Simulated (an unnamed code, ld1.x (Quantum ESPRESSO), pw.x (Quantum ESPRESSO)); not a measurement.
pw.x on bcc Al: one setting changed

Potential: PAW, ld1.x (Quantum ESPRESSO) 7.5, PBE; core [Ne], reference 3s2 3p1; waves: 3s (bound): rcut 2.48, rcutus 2.76 bohr; 3s channel at 0.15 Ry: rcut 2.48, rcutus 2.76 bohr; 3p (bound): rcut 1.48, rcutus 2.04 bohr; 3p channel at 0.75 Ry: rcut 1.48, rcutus 2.04 bohr; 3d channel at 0.05 Ry: rcut 1.82, rcutus 2.26 bohr; 3d channel at 1.5 Ry: rcut 1.82, rcutus 2.26 bohr; local part: all-electron potential smoothed inside 1.82 bohr (lloc = -2); core correction: a·sin(br)/r model core inside 1.60 bohr; augmentation: PSQ, inside the norm-conserving radii.

The reference run (k-mesh 14³, cutoffs 40/320 Ry, Fermi–Dirac 0.01 Ry, mixing_beta 0.4, conv_thr 1e-9, no spin) gives 0.13 GPa at 16.945 Å³/atom, where all-electron LAPW gives 0.07 GPa. This run, with its own iteration cap, changes occupations to fixed, a wrong or extreme entry chosen on purpose.

```
&control
  calculation='scf', prefix='x', pseudo_dir='./', outdir='./tmp', tstress=.true., disk_io='none'
/
&system
  ibrav=0, nat=1, ntyp=1, ecutwfc=40, ecutrho=320, nbnd=8,
  occupations='fixed'
/
&electrons
  conv_thr=1e-09, mixing_beta=0.4, electron_maxstep=70
/
ATOMIC_SPECIES
Al 1.0 Al.UPF
CELL_PARAMETERS angstrom
  -1.61805716 1.61805716 1.61805716
  1.61805716 -1.61805716 1.61805716
  1.61805716 1.61805716 -1.61805716
ATOMIC_POSITIONS crystal
Al 0.0000 0.0000 0.0000
K_POINTS automatic
14 14 14 0 0 0
```

```bash
pw.x < Al.scf.in > Al.scf.out
```

Question: How does the run end?

Answer: It stops with "electrons: charge is wrong: smearing is needed".

```
Message from routine setup:
     the system is metallic, specify occupations
     Message from routine setup:
     using ibrav=0 with symmetry is DISCOURAGED, use correct ibrav instead
     lattice parameter (alat)  =       5.2961  a.u.
     unit-cell volume          =     114.3505 (a.u.)^3
     number of electrons       =         3.00
     number of Kohn-Sham states=            8
     kinetic-energy cutoff     =      40.0000  Ry
     charge density cutoff     =     320.0000  Ry
     scf convergence threshold =      1.0E-09
     Exchange-correlation= SLA  PW   PBX  PBC
     number of k points=   104
     iteration #  1     ecut=    40.00 Ry     beta= 0.40
     Error in routine electrons (1):
     charge is wrong: smearing is needed
```

The run took about 3 s on one core of a shared host (Neoverse-V1, 32 threads, 247 GiB, load 20).
